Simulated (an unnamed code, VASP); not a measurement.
## Two plane-wave programs on AlP

```
Al P
1.0
     3.92631    0.00000    0.00000
    -1.96315    3.40028    0.00000
     0.00000    0.00000   28.00000
Al P
1 1
Direct
  0.33333 0.66667 0.50016
  0.66667 0.33333 0.49984
```

The cell was built by a generator and needn't be a form met in nature.

Alike in both runs: functional PBE; dispersion D3(BJ); k mesh 9 × 9 × 1; occupations gaussian, width 0.02 eV; no spin polarisation.

The unnamed code relaxed the structure, and its values are those at the end. VASP's run is a single point on that final structure, the one shown.

```csv
,VASP,unnamed code
version,VASP 6.6.1,unnamed code
potentials or method,"VASP PAW PBE potentials, release 64 (Al, P)","scalar-relativistic, plane waves, PAW"
plane-wave cutoff (eV),520,420
valence electrons in the cell,8,8
```

```tsv
	VASP	unnamed code	unnamed code less VASP
gap on the k mesh at the Fermi level (eV)	2.39	2.39	-0.006
least direct gap on the mesh (eV)	2.67	2.67	0.000
```

The functional is the same, so the differences come from potentials, cutoffs and numerics.

A hybrid or GW would open this gap; PBE tends to underestimate it.

How long it took:

- unnamed code: 40 s of wall time on 1 thread of an Arm Neoverse V1, started by `dft run input.yaml --threads 1 --pin off --max-ram 3072MiB --backend cpu --events-out ev --progress --plain --runs-dir out`.

Each run was timed once on a shared host, so it is rough. The unnamed code's time covers its whole relaxation, of 6 steps. The unnamed code was a development build. These times show the scale of the cost.
